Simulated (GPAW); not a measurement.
# PdAu (Fm-3m) in GPAW: convergence with grid spacing (A)

Aim: find how far grid spacing (A) must go before the results for PdAu settle, at PBE. This setting moves, with any that are tied to it; all else stays.

Everything below comes from runs of GPAW 26.7.0. Logs are shortened: lines on timing, memory, paths and dates and some standing lists are left out, and cuts for length are marked. The log counts tension as positive stress, the text compression.

## Step 1: The crystal as given

Symmetry: Fm-3m, No. 225, cubic system. Conventional cell: a = 5.363 Å, b = 5.363 Å, c = 5.363 Å, α = 90.00°, β = 90.00°, γ = 90.00°. Pd (site symmetry m-3m) has 6 Au at 2.68 Å as nearest neighbours. Au (site symmetry m-3m) has 6 Pd at 2.68 Å as nearest neighbours.

The cell was built by a generator and needn't be a form met in nature.

## Step 2: With grid spacing (A) 0.26

File run.py:

```python
from ase.dft.bandgap import bandgap
from ase.io import read, write
from gpaw import GPAW

atoms = read('PdAu.xyz')

calc = GPAW(mode='fd',
            h=0.26,
            xc='PBE',
            kpts={'size': (9, 9, 9), 'gamma': True},
            occupations={'name': 'fermi-dirac', 'width': 0.05},
            nbands=26,
            convergence={'density': 1e-05, 'energy': 1e-05},
            maxiter=100,
            txt='gpaw.txt')
atoms.calc = calc
energy = atoms.get_potential_energy()
forces = atoms.get_forces()
calc.write('gs.gpw')
write('result.traj', atoms)
print(f'Energy: {energy:.6f} eV')
print('Forces (eV/A):')
print(forces.round(4))
print('Fermi level:', round(calc.get_fermi_level(), 4), 'eV')
print(f'Gap: {bandgap(calc)[0]:.4f} eV, direct: {bandgap(calc, direct=True)[0]:.4f} eV')
```

File PdAu.xyz:

```xyz
2
Lattice="0.0000000000 2.6814000000 2.6814000000 2.6814000000 0.0000000000 2.6814000000 2.6814000000 2.6814000000 0.0000000000" Properties=species:S:1:pos:R:3 pbc="T T T"
Pd     0.0000000000      0.0000000000      0.0000000000
Au     2.6814000000      2.6814000000      2.6814000000
```

Potentials or basis: GPAW PAW data sets (gpaw-data 1.2.1), fd.

Started as:

```bash
OMP_NUM_THREADS=1 python run.py
```

Run time: 29 s. Hardware: 1 thread of Arm Neoverse V1, shared host; peak memory 0.18 GiB.

What came out:

* Free energy: -7.2595 eV
* Band gap on the k mesh: none (metal or under the smearing width)

## Step 3: With grid spacing (A) 0.23

Changes to run.py since step 2:

```diff
@@ -7,3 +7,3 @@
 calc = GPAW(mode='fd',
-            h=0.26,
+            h=0.23,
             xc='PBE',
```

PdAu.xyz is that of step 2.

Potentials or basis: GPAW PAW data sets (gpaw-data 1.2.1), fd.

Started as:

```bash
OMP_NUM_THREADS=1 python run.py
```

Run time: 29 s. Hardware: 1 thread of Arm Neoverse V1, shared host; peak memory 0.18 GiB.

Results:

* Free energy: -7.2595 eV
* Band gap on the k mesh: none (metal or under the smearing width)

## Step 4: With grid spacing (A) 0.2

Changes to run.py since step 3:

```diff
@@ -7,3 +7,3 @@
 calc = GPAW(mode='fd',
-            h=0.23,
+            h=0.2,
             xc='PBE',
```

PdAu.xyz is that of step 3.

Started as:

```bash
OMP_NUM_THREADS=1 python run.py
```

Run time: 59 s. Hardware: 1 thread of Arm Neoverse V1, shared host; peak memory 0.26 GiB.

It converged, with:

```yaml
Free_energy: -6.6141 eV
Band_gap_on_the_k_mesh: none (metal or under the smearing width)
```

## Step 5: With grid spacing (A) 0.18

Changes to run.py since step 4:

```diff
@@ -7,3 +7,3 @@
 calc = GPAW(mode='fd',
-            h=0.2,
+            h=0.18,
             xc='PBE',
```

PdAu.xyz is that of step 4.

Started as:

```bash
OMP_NUM_THREADS=1 python run.py
```

Wall time 59 s (1 thread of Arm Neoverse V1, shared host); peak memory 0.27 GiB.

It converged, with:

```yaml
Free_energy: -6.6141 eV
Band_gap_on_the_k_mesh: none (metal or under the smearing width)
```

## Step 6: With grid spacing (A) 0.16

Changes to run.py since step 5:

```diff
@@ -7,3 +7,3 @@
 calc = GPAW(mode='fd',
-            h=0.18,
+            h=0.16,
             xc='PBE',
```

PdAu.xyz is that of step 5.

Potentials or basis: GPAW PAW data sets (gpaw-data 1.2.1), fd.

Started as:

```bash
OMP_NUM_THREADS=1 python run.py
```

Run time: 1.9 min. Hardware: 1 thread of Arm Neoverse V1, shared host; peak memory 0.4 GiB.

Results (log left out):

* Free energy: -6.4903 eV
* Band gap on the k mesh: none (metal or under the smearing width)

## Step 7: With grid spacing (A) 0.14

Changes to run.py since step 6:

```diff
@@ -7,3 +7,3 @@
 calc = GPAW(mode='fd',
-            h=0.16,
+            h=0.14,
             xc='PBE',
```

PdAu.xyz is that of step 6.

Started as:

```bash
OMP_NUM_THREADS=1 python run.py
```

Run time: 3.3 min. Hardware: 1 thread of Arm Neoverse V1, shared host; peak memory 0.61 GiB.

Results (log left out):

| Item | Value |
| --- | --- |
| Free energy | -6.4564 eV |
| Band gap on the k mesh | none (metal or under the smearing width) |

## Step 8: With grid spacing (A) 0.12

Changes to run.py since step 7:

```diff
@@ -7,3 +7,3 @@
 calc = GPAW(mode='fd',
-            h=0.14,
+            h=0.12,
             xc='PBE',
```

PdAu.xyz is that of step 7.

Potentials or basis: GPAW PAW data sets (gpaw-data 1.2.1), fd.

Started as:

```bash
OMP_NUM_THREADS=1 python run.py
```

gpaw.txt:

```text
__  _  _
 | _ |_)|_||  |
 |__||  | ||/\| - 26.7.0

Input parameters:
  mode=FD(),
  convergence={'density': 1e-05, 'energy': 1e-05},
  h=0.12,
  kpts=MonkhorstPack(size=(9, 9, 9), gamma=True),
  maxiter=100,
  nbands=26,
  occupations=Occupations(name='fermi-dirac', width=0.05),
  xc=XC(name='PBE')

Diagonalizing LCAO Hamiltonian
Converting LCAO to fd mode

               Au

       Pd

Atoms  # Å, Bohr magnetons
|   | symbol |        x |        y |        z |    initial magnetic moments |
|---|--------|----------|----------|----------|-----------------------------|
| 0 |     Pd | 0.000000 | 0.000000 | 0.000000 | ( 0.0000,  0.0000,  0.0000) |
| 1 |     Au | 2.681400 | 2.681400 | 2.681400 | ( 0.0000,  0.0000,  0.0000) |

Unit cell  # Å
| periodic |        x |        y |        z |  lengths |    angles |
|----------|----------|----------|----------|----------|-----------|
|      yes | 0.000000 | 2.681400 | 2.681400 | 3.792072 | 60.000000 |
|      yes | 2.681400 | 0.000000 | 2.681400 | 3.792072 | 60.000000 |
|      yes | 2.681400 | 2.681400 | 0.000000 | 3.792072 | 60.000000 |

Number of symmetries: 48
Symmetry operations  # r_c * U_cc + t_c -> r_c
|    | kind |            matrix            |
|----|------|------------------------------|
|  0 |  σ   |  1, 0, 0,  1, 0,-1,  1,-1, 0 |
|  1 |  C2  |  1, 0, 0,  1,-1, 0,  1, 0,-1 |
|  2 |  E   |  1, 0, 0,  0, 1, 0,  0, 0, 1 |
|  3 |  σ   |  1, 0, 0,  0, 0, 1,  0, 1, 0 |
|  4 |  C4  |  1, 0,-1,  1, 0, 0,  1,-1, 0 |
|  5 |  S6  |  1, 0,-1,  1,-1, 0,  1, 0, 0 |
|  6 |  σ   |  1, 0,-1,  0, 1,-1,  0, 0,-1 |
|  7 |  C3  |  1, 0,-1,  0, 0,-1,  0, 1,-1 |
|  8 |  S6  |  1,-1, 0,  1, 0, 0,  1, 0,-1 |
|  9 |  C4  |  1,-1, 0,  1, 0,-1,  1, 0, 0 |
| 10 |  C3  |  1,-1, 0,  0,-1, 1,  0,-1, 0 |
| 11 |  σ   |  1,-1, 0,  0,-1, 0,  0,-1, 1 |
| 12 |  σ   |  0, 1, 0,  1, 0, 0,  0, 0, 1 |
| 13 |  C4  |  0, 1, 0,  0, 1,-1, -1, 1, 0 |
| 14 |  C3  |  0, 1, 0,  0, 0, 1,  1, 0, 0 |
| 15 |  S6  |  0, 1, 0, -1, 1, 0,  0, 1,-1 |
| 16 |  C2  |  0, 1,-1,  1, 0,-1,  0, 0,-1 |
| 17 |  σ   |  0, 1,-1,  0, 1, 0, -1, 1, 0 |
| 18 |  S4  |  0, 1,-1,  0, 0,-1,  1, 0,-1 |
| 19 |  C4  |  0, 1,-1, -1, 1, 0,  0, 1, 0 |
| 20 |  C3  |  0, 0, 1,  1, 0, 0,  0, 1, 0 |
| 21 |  σ   |  0, 0, 1,  0, 1, 0,  1, 0, 0 |
| 22 |  S6  |  0, 0, 1,  0,-1, 1, -1, 0, 1 |
| 23 |  C4  |  0, 0, 1, -1, 0, 1,  0,-1, 1 |
| 24 |  S4  |  0, 0,-1,  1, 0,-1,  0, 1,-1 |
| 25 |  C3  |  0, 0,-1,  0, 1,-1,  1, 0,-1 |
| 26 |  C2  |  0, 0,-1,  0,-1, 0, -1, 0, 0 |
| 27 |  S6  |  0, 0,-1, -1, 0, 0,  0,-1, 0 |
| 28 |  S4  |  0,-1, 1,  1,-1, 0,  0,-1, 0 |
| 29 |  C4  |  0,-1, 1,  0, 0, 1, -1, 0, 1 |
| 30 |  C2  |  0,-1, 1,  0,-1, 0,  1,-1, 0 |
| 31 |  σ   |  0,-1, 1, -1, 0, 1,  0, 0, 1 |
| 32 |  C3  |  0,-1, 0,  1,-1, 0,  0,-1, 1 |
| 33 |  S6  |  0,-1, 0,  0, 0,-1, -1, 0, 0 |
| 34 |  S4  |  0,-1, 0,  0,-1, 1,  1,-1, 0 |
| 35 |  C2  |  0,-1, 0, -1, 0, 0,  0, 0,-1 |
| 36 |  C2  | -1, 1, 0,  0, 1, 0,  0, 1,-1 |
| 37 |  S6  | -1, 1, 0,  0, 1,-1,  0, 1, 0 |
| 38 |  S4  | -1, 1, 0, -1, 0, 1, -1, 0, 0 |
| 39 |  C3  | -1, 1, 0, -1, 0, 0, -1, 0, 1 |
| 40 |  S6  | -1, 0, 1,  0, 0, 1,  0,-1, 1 |
| 41 |  C2  | -1, 0, 1,  0,-1, 1,  0, 0, 1 |
| 42 |  C3  | -1, 0, 1, -1, 1, 0, -1, 0, 0 |
| 43 |  S4  | -1, 0, 1, -1, 0, 0, -1, 1, 0 |
| 44 |  C2  | -1, 0, 0,  0, 0,-1,  0,-1, 0 |
| 45 |  i   | -1, 0, 0,  0,-1, 0,  0, 0,-1 |
| 46 |  σ   | -1, 0, 0, -1, 1, 0, -1, 0, 1 |
| 47 |  C2  | -1, 0, 0, -1, 0, 1, -1, 1, 0 |

BZ-sampling:
  Number of BZ points: 729
  Number of IBZ points: 35

  Monkhorst-Pack size: [9, 9, 9]
  Monkhorst-Pack shift: [0, 0, 0]

K-points  # in reciprocal-cell coordinates
|     |                                coordinates |     weight |
|-----|--------------------------------------------|------------|
|   0 | (  0.00000000,   0.00000000,   0.00000000) | 0.00137174 |
|   1 | (  0.11111111,   0.11111111,   0.00000000) | 0.00823045 |
|   2 | (  0.11111111,   0.11111111,   0.11111111) | 0.01097394 |
|   3 | (  0.22222222,   0.11111111,   0.11111111) | 0.01646091 |
|   4 | (  0.22222222,   0.22222222,   0.00000000) | 0.00823045 |
|   5 | (  0.22222222,   0.22222222,   0.11111111) | 0.03292181 |
|   6 | (  0.22222222,   0.22222222,   0.22222222) | 0.01097394 |
|   7 | (  0.33333333,   0.22222222,   0.11111111) | 0.03292181 |
|   8 | (  0.33333333,   0.22222222,   0.22222222) | 0.03292181 |
|   9 | (  0.33333333,   0.33333333,  -0.33333333) | 0.01646091 |
| ... |                                            |            |
|  34 | (  0.44444444,   0.44444444,   0.44444444) | 0.01097394 |

Uniform wave function grid shape: (np.int64(24), np.int64(24), np.int64(24))
Spin-components: 1 (collinear spins)
Bands:           26
Projectors:      12
Spin-degeneracy: 2
Datatype:        complex128

Parallelization:
  kpt:    1
  domain: 1
  band:   1

Density:
  Valence electrons: 27.0
  Components: 1
  Grid points: [24 24 24]
  Charge: 0.0  # |e|

Potential:
  Grid points: [24 24 24]

species:
  Pd:
    name:    Palladium
    Z:       46.0
    valence: 16
    core:    30
    charge:  0.0  # [|e|]
    compensation charges:
      type: gauss
      rc: 0.38  # [Å]
      lmax: 2
    cutoffs:
      filter: 2.38  # [Å]
      core: 2.28  # [Å]
    projectors
    | kind |    occ | energy [eV] | rcut [Å] |
    |------|--------|-------------|----------|
    |   5s |  0.000 |      -3.315 |    1.228 |
    |   4p |  6.000 |     -51.209 |    1.360 |
    |   5p |  0.000 |      -0.314 |    1.360 |
    |   4d | 10.000 |      -4.047 |    1.228 |
    |    s |        |      23.896 |    1.228 |
    |    d |        |      23.165 |    1.228 |

    Using partial waves for Pd as LCAO basis

  Au:
    name:    Gold
    Z:       79.0
    valence: 11
    core:    68
    charge:  0.0  # [|e|]
    compensation charges:
      type: gauss
      rc: 0.42  # [Å]
      lmax: 2
    cutoffs:
      filter: 2.33  # [Å]
      core: 2.81  # [Å]
    projectors
    | kind |    occ | energy [eV] | rcut [Å] |
    |------|--------|-------------|----------|
    |   6s |  1.000 |      -5.728 |    1.323 |
    |   6p |  0.000 |      -0.775 |    1.323 |
    |   5d | 10.000 |      -6.891 |    1.323 |
    |    s |        |      21.484 |    1.323 |
    |    p |        |      26.436 |    1.323 |
    |    d |        |      20.321 |    1.323 |

    Using partial waves for Au as LCAO basis

Reference energy: -653825.761827  # eV

eigensolver:
  PPCG
  Converge bands: occupied
  niter=2

density mixing:
  MSR1-Mixer
  Pratt-step length: 0.05
  Maximum mixing coefficient: 0.75
  Old densities: 10
  SVD Regularization: 0.005
  Good broyden scale: 1.0
  Trust region scale: 1.0
  Backstep threshold: 4.0
  History deletion threshold: 6.0
  Fourier metric: weight=20.0, sigma=0.015

occupation numbers:
  Fermi-Dirac:
    width: 0.0500  # eV

FastPoissonSolver using
    Stencil: 12*3+1=37 point O(h^6) finite-difference Laplacian
    FFT axes: [np.int64(0), np.int64(1), np.int64(2)]
    FST axes: []

xc functional:
  name: PBE with 2 nearest neighbor stencil
interpolation: tri-quintic # 5. degree polynomial

convergence criteria:
- Maximum integral of absolute [dens]ity change: 1e-05 electrons / valence electron
- Maximum [total energy] change in last 3 cyles: 1e-05 eV / valence electron
- Maximum integral of absolute [eigenst]ate change: 4e-08 eV^2 / valence electron
maximum number of iterations: 100

SCF iterations
|iter     | |      energy | eigst |  dens |
|---------|-|-------------|-------|-------|
|iter:   1| |   -8.074844 | +0.37 |       |
|iter:   2| |   -7.523740 | -1.05 | -0.97 |
|iter:   3| |   -6.492420 | -0.87 | -1.05 |
|iter:   4| |   -6.460883 | -1.96 | -1.73 |
|iter:   5| |   -6.454102 | -2.94 | -2.16 |
|iter:   6| |   -6.451541 | -3.17 | -2.48 |
|iter:   7| |   -6.451572 | -4.14 | -3.33 |
|iter:   8| |   -6.451582c| -4.63 | -3.57 |
|iter:   9| |   -6.451584c| -5.23 | -4.51 |
|iter:  10| |   -6.451585c| -5.72 | -4.74 |
|iter:  11| |   -6.451585c| -6.29 | -5.26c|
|iter:  12| |   -6.451585c| -6.72 | -5.29c|
|iter:  13| |   -6.451585c| -7.25 | -6.09c|
|iter:  14| |   -6.451585c| -7.61c| -6.51c|

Converged in 14 steps
Energy contributions relative to reference atoms: (reference = -653825.761827)

Energy contributions:
  Kinetic:         -13.345549
  Coulomb:           6.659332
  Zero:              0.007473
  External:          0.000000
  Xc:                0.231962
  Entropy:          -0.009608
  Spinorbit:         0.000000
  ----------------------------
  Free energy:      -6.456389
  Extrapolated:     -6.451585

dipole moment: (-15.767486, -15.767486, -15.767486)  # |e|*Ang

Fermi level: 6.726
Eigenvalues  # (at kpt = [0.000, 0.000, 0.000])
| band index |      eig [eV] | occ [0-2] |
|------------|---------------|-----------|
|          0 |       -42.666 |     2.000 |
|        ... |               |           |
|          4 |         1.701 |     2.000 |
|          5 |         1.701 |     2.000 |
|          6 |         2.326 |     2.000 |
|          7 |         2.326 |     2.000 |
|          8 |         2.327 |     2.000 |
|          9 |         6.234 |     2.000 |
[... 8 lines left out ...]
|         18 |        22.267 |     0.000 |
|         19 |        22.267 |     0.000 |
|        ... |               |           |
|         25 |        28.557 |     0.000 |

No gap
No difference between direct/indirect transitions

Forces  # eV/Ang
|        x |       y |       z |
|----------|---------|---------|
|  0.00000 | 0.00000 | 0.00000 |  # Pd   0
| -0.00000 | 0.00000 | 0.00000 |  # Au   1

# Writing to gs.gpw (mode='')
```

stdout:

```text
Energy: -6.451585 eV
Forces (eV/A):
[[ 0.  0.  0.]
 [-0.  0.  0.]]
Fermi level: 6.7258 eV
Gap: 0.0000 eV, direct: 0.0000 eV
```

Run time: 3.3 min. Hardware: 1 thread of Arm Neoverse V1, shared host; peak memory 0.61 GiB.

Results:

```yaml
Free_energy: -6.4564 eV
Band_gap_on_the_k_mesh: none (metal or under the smearing width)
```

## Step 9: Summary

| grid spacing (A) | energy less the tightest run, at zero smearing (meV/atom) | SCF cycles | CPU time (s) | peak memory (GiB) |
| --- | --- | --- | --- | --- |
| 0.26 | -401.55 | 12 | 29 | 0.18 |
| 0.23 | -401.55 | 12 | 29 | 0.18 |
| 0.2 | -78.87 | 12 | 59 | 0.26 |
| 0.18 | -78.87 | 12 | 59 | 0.27 |
| 0.16 | -16.95 | 13 | 110 | 0.4 |
| 0.14 | 0.00 | 14 | 200 | 0.61 |
| 0.12 | 0.00 | 14 | 200 | 0.61 |

Against the tightest run, the energy stays within 1 meV/atom from 0.14 on. The tightest run that finished is the yardstick and may itself not be fully converged.

Caveats: the real-space grid adds noise to forces.
